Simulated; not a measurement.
A free-standing 1T monolayer of PtSe2, relaxed with r2SCAN. In-plane lattice: a = 3.703 Å, b = 3.703 Å, γ = 120.0°; thickness between the outer nuclei 2.64 Å. Pt has 6 Se at 2.51 Å; Se has 3 Pt at 2.51 Å.

```
Pt Se
1.0
     3.70279    0.00000    0.00000
    -1.85139    3.20671    0.00000
     0.00000    0.00000   30.06206
Pt Se
1 2
Cartesian
  0.0000 0.0000 9.0000
  0.0000 2.1378 10.3184
  1.8514 1.0689 7.6816
```
Periodic in the plane only; c spans the vacuum.

The questions ask for values computed with a PAW code on this geometry. No magnetic order. The prototype was imposed, so other structures may be more stable.

Given (12×12×1 mesh): With r2SCAN the valence top lies at K–Γ (0.88 of the way from K) and the conduction bottom at Γ–M (0.46 of the way from Γ), 1.59 eV higher; the smallest vertical gap, at Γ–M (0.40 of the way from Γ), is 1.83 eV.

Task: What does LDA give for the gap (12×12×1 mesh)?

Result: With LDA the valence top lies at K–Γ (0.88 of the way from K) and the conduction bottom at Γ–M (0.46 of the way from Γ), 1.29 eV higher; the smallest vertical gap, at Γ–M (0.40 of the way from Γ), is 1.51 eV. The gap differs by -0.30 eV from r2SCAN's.

Task: Estimate the gap with PBE+SOC on 12×12×1.

Result: PBE+SOC gives an indirect gap of 1.19 eV, from Γ to Γ–M (0.46 of the way from Γ); the least direct gap is 1.44 eV at Γ–M (0.46 of the way from Γ). The gap differs by -0.40 eV from r2SCAN's.

Task: What does HSE06 give for the gap (6×6×1 mesh)?

Result: HSE06 gives an indirect gap of 1.94 eV, from Γ to Γ–M (0.46 of the way from Γ); the least direct gap is 2.24 eV at Γ–M (0.46 of the way from Γ). The gap differs by +0.35 eV from r2SCAN's.

Task: How does the gap change from r2SCAN to r2SCAN0 (6×6×1)?

Result: With r2SCAN0 the valence top lies at Γ and the conduction bottom at Γ–M (0.46 of the way from Γ), 2.69 eV higher; the smallest vertical gap, at Γ–M (0.46 of the way from Γ), is 2.99 eV. The gap differs by +1.10 eV from r2SCAN's.

Only the levels marked +SOC include spin-orbit coupling.

Where an edge lies off the special points, it is a point of the mesh or the k point where a search put PBE's edge or least direct gap, reused for the other functionals, whose own edges may lie a little apart.

The meshes of the hybrids are coarse, so their gaps aren't converged to the digits shown.

PBE's own run along the path (1.39 eV) came before the search for the edges and missed one, so it isn't listed. Set aside, since their points miss a band edge that the other levels read or their mesh is too coarse: LC-ωPBE.

Timing: 8 timed runs behind this (inputs of 3 atoms) needed 4.2 s to 4.2 min of wall time each (median 27 s), on 4 threads of Arm Neoverse V1. For example: LDA single point, 4.2 s; PBE band structure, 6.6 s; r2SCAN single point, 12 s; r2SCAN relaxation, 38 s; HSE06 single point, 2.8 min; r2SCAN0 single point, 4.2 min. Launch command: `dft run input.yaml --threads 4 --pin off --max-ram 7372MiB --backend cpu --events-out ev --progress --plain --runs-dir out`. The times give a sense of scale, and aren't a controlled comparison. The hosts were shared with other jobs. The program was a development build.
